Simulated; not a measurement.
**Relaxing ytterbium (simple cubic)**

The calculation used an electronic-structure code, DFT, BLYP, plane waves (420 eV) with PAW, scalar-relativistic. (PAW data from PBE, frozen cores regenerated.)

k-point mesh 9×9×9, Fermi-Dirac smearing 0.1 eV, no spin polarisation. Cell and atoms relax.

Starting structure:

```xyz
1
Lattice="3.5459 0.0000 0.0000 0.0000 3.5459 0.0000 0.0000 0.0000 3.5459" Properties=species:S:1:pos:R:3 pbc="T T T"
Yb    0.0000    0.0000    0.0000
```

Q: What cell does the relaxation end in?

A: Pm-3m with a = 3.497 Å; 42.76 Å³ per atom against 44.58 at the start (-4.1 %).

Q: How much energy does the relaxation gain?

A: 1.5 meV per atom.

Cost: the BLYP relaxation behind this took 1.6 s of wall time on 2 threads (processor not recorded). The program was a development build.
